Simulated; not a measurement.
**Ga3SbN2 (ordering on zincblende): the band gap by level of theory**

All numbers come from an electronic-structure code. The calculation is non-magnetic, and the structure need not be a phase that has been made.

Ga3SbN2, ordered on the zincblende lattice (P3m1) with 6 atoms a cell (it has left that coordination), relaxed with r2SCAN. The symmetry is P3m1 (No. 156, trigonal); a = 3.160 Å, c = 11.794 Å in the conventional setting, 17.00 Å³ an atom. N is surrounded by 4 Ga at 1.93–1.99 Å; N is surrounded by 4 Ga at 1.95 Å; Sb is surrounded by 1 Ga at 2.71 Å and 6 Sb at 3.16 Å; Ga is surrounded by 4 N at 1.93–1.95 Å; Ga is surrounded by 3 N at 1.95 Å and 1 Sb at 2.71 Å; Ga is surrounded by 1 N at 1.99 Å.

Relaxed lattice by functional, symmetry kept:
```
functional   k mesh  a (Å)   c (Å)  volume (Å³/atom)
       PBE  12×12×4  3.200  11.748             17.36
    r2SCAN  12×12×2  3.160  11.794             17.00
```

On this one geometry the levels give:
```json
{"level": "PBE", "k mesh": "12×12×2", "gap (eV)": "none (overlap 3.19)", "kind": "–", "edges": "–", "least direct gap (eV)": "–", "rough cost": "40 core-seconds"}
{"level": "PBE+SOC", "k mesh": "12×12×2", "gap (eV)": "none (overlap 3.25)", "kind": "–", "edges": "–", "least direct gap (eV)": "–", "rough cost": "2.8 core-minutes"}
{"level": "r2SCAN", "k mesh": "12×12×2", "gap (eV)": "none (overlap 3.48)", "kind": "–", "edges": "–", "least direct gap (eV)": "–", "rough cost": "50 core-seconds"}
```
All runs use a smearing of 0.02 eV.
Wave cutoffs: 420 eV, 500 eV (r2SCAN).
Points off the special ones are mesh points or PBE's searched band edges, reused at the other levels.
Costs come from shared machines and give only the order; PBE's includes the band path. The runs had 4 threads of Arm Neoverse V1, on a shared host.

With r2SCAN the bands overlap by 3.48 eV (counted from 1, band 32 peaks at K–Γ (0.75 of the way from K) and band 33 bottoms out at H–A (0.25 of the way from H)): no gap. With PBE+SOC the bands overlap by 3.25 eV (counted from 1, band 64 peaks at K–Γ (0.70 of the way from K) and band 65 bottoms out at L): no gap.

No level opens a gap, but no hybrid is among them, and semilocal functionals can close a real gap.

Only the levels marked +SOC include spin-orbit coupling.

Overlapping bands make a metal at that level, for which these meshes are coarse; small forces, stresses and energy differences are uncertain.
